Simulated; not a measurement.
Level of theory: DFT PBE, scalar-relativistic, plane waves, PAW. Plane waves to 420 eV, a 12×12×4 mesh through Γ for the 12-atom cell and 0.02 eV Gaussian smearing; no spin polarisation.

Formation energies are uncorrected and count from the elements' standard states at the same level.

Q: Give a relaxed trial structure of a hexagonal narrow-gap semiconductor that holds In and 2 more elements, with a gap near 0.5 eV, a formation energy near −0.19 eV/atom and about 13 Å³ per atom, in a cell of 12 atoms. Its symmetry should be P6_3mc (No. 186).

A: InGa₂N₃, space group P6_3mc (No. 186). Around In lie 4 N at 2.11–2.20 Å; around Ga on its first site lie 4 N at 1.95–2.02 Å; Ga on its second site is surrounded by 4 N at 1.97–2.02 Å; N on its first site has 1 Ga at 1.95 Å and 3 In at 2.11 Å; 2 more sites not described.

```yaml
crystal:
  lattice:
    - [3.33365, 0.00000, 0.00000]
    - [-1.66682, 2.88703, 0.00000]
    - [0.00000, 0.00000, 16.40002]
  atoms:
    - { symbol: In, position: [0.66667, 0.33333, 0.83363] }
    - { symbol: In, position: [0.33333, 0.66667, 0.33363] }
    - { symbol: Ga, position: [0.66667, 0.33333, 0.16249] }
    - { symbol: Ga, position: [0.66667, 0.33333, 0.50507] }
    - { symbol: Ga, position: [0.33333, 0.66667, 0.66249] }
    - { symbol: Ga, position: [0.33333, 0.66667, 0.00507] }
    - { symbol: N, position: [0.66667, 0.33333, 0.28111] }
    - { symbol: N, position: [0.66667, 0.33333, 0.62513] }
    - { symbol: N, position: [0.66667, 0.33333, 0.96757] }
    - { symbol: N, position: [0.33333, 0.66667, 0.12513] }
    - { symbol: N, position: [0.33333, 0.66667, 0.46757] }
    - { symbol: N, position: [0.33333, 0.66667, 0.78111] }
```

* Volume per atom: 13.15 Å³
* Density: 6.23 g/cm³
* Formation energy: −0.188 eV/atom
* Gap on the 12×12×4 mesh of the 12-atom cell: 0.47 eV

The structure comes from a generated guess, relaxed at this level; another structure or a mixture of phases may lie lower. The answer needn't be unique; the calculation gave this one.

Kohn–Sham gaps at this level usually fall short of measured ones. A structure relaxed within its symmetry needn't be a true minimum. Another cell of InGa2N3 relaxed alike, in I-4m2, lies 20 meV/atom lower, so this cell isn't the stable form at this level.

Wall-clock times, where recorded: PBE single point (2 runs, 12 atoms), 6 to 27 s each; PBE cell relaxation (3 runs, 6 to 12 atoms), 58 s to 5.3 min each. They ran on one thread of Arm Neoverse V2. Launch command: `dft run input.yaml --threads 1 --pin off --max-ram 2560MiB --backend cpu --events-out ev --progress --plain --runs-dir out`. The times give a sense of scale, and aren't a controlled comparison. The hosts were shared, so the times are rough. The program was a development build.
